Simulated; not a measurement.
All numbers below come from DFT PBE, scalar-relativistic, plane waves, PAW. All cells share a 420 eV cutoff and Γ-centred k meshes spaced at most about 0.3 Å⁻¹ (about 0.25 or finer for metals, 2π included). No spin polarisation in the final relaxations.

All energies are static (0 K, no zero-point motion).

Two forms of K3SbI were relaxed alike.

A.

```cif
data_structure
_symmetry_space_group_name_H-M 'Pm-3m'
_symmetry_Int_Tables_number 221
_cell_length_a 6.6579
_cell_length_b 6.6579
_cell_length_c 6.6579
_cell_angle_alpha 90.000
_cell_angle_beta 90.000
_cell_angle_gamma 90.000
_cell_volume 295.12
loop_
_atom_site_label
_atom_site_type_symbol
_atom_site_symmetry_multiplicity
_atom_site_Wyckoff_symbol
_atom_site_fract_x
_atom_site_fract_y
_atom_site_fract_z
_atom_site_occupancy
K1 K 3 c 0.50000 0.50000 0.00000 1
Sb1 Sb 1 b 0.50000 0.50000 0.50000 1
I1 I 1 a 0.00000 0.00000 0.00000 1
```

B.

```cif
data_structure
_symmetry_space_group_name_H-M 'Pm-3m'
_symmetry_Int_Tables_number 221
_cell_length_a 6.4612
_cell_length_b 6.4612
_cell_length_c 6.4612
_cell_angle_alpha 90.000
_cell_angle_beta 90.000
_cell_angle_gamma 90.000
_cell_volume 269.74
loop_
_atom_site_label
_atom_site_type_symbol
_atom_site_symmetry_multiplicity
_atom_site_Wyckoff_symbol
_atom_site_fract_x
_atom_site_fract_y
_atom_site_fract_z
_atom_site_occupancy
K1 K 3 c 0.00000 0.50000 0.50000 1
Sb1 Sb 1 a 0.00000 0.00000 0.00000 1
I1 I 1 b 0.50000 0.50000 0.50000 1
```

Question: Which placement of the atoms is lower in energy, and by how much?

Answer: A is lower, by 68 meV/atom. The two share one framework of sites and differ in which element sits where. A has the antiperovskite type, space group Pm-3m (No. 221), 59.0 Å³/atom and no gap on its mesh; B has the antiperovskite type, space group Pm-3m (No. 221), 53.9 Å³/atom and no gap. Counting I or Sb atoms around K (for each partner element, those within 1.25 times its shortest distance or 1.15 times the sum of covalent radii, where it is the nearest in units of that sum or under 1.3), A and B both have K 2. The lower one is the more open, so pressure narrows the difference. Both come from invented guesses.

Spin–orbit coupling, which can matter for I and Sb, is left out. A magnetic state wasn't ruled out in cells without spin, among them Pm-3m at 59.0 Å³/atom, Pm-3m at 53.9 Å³/atom. Cells relaxed within their symmetry can be saddle points.

Of two of the runs behind this (PBE cell relaxation; inputs of 5 atoms), the shorter took 51 s of wall time and the longer 54 s, on one thread of Arm Neoverse V2. Launch command: `dft run input.yaml --threads 1 --pin off --max-ram 2048MiB --backend cpu --events-out ev --progress --plain --runs-dir out`. The hosts were shared, so the times are rough. The program was a development build.
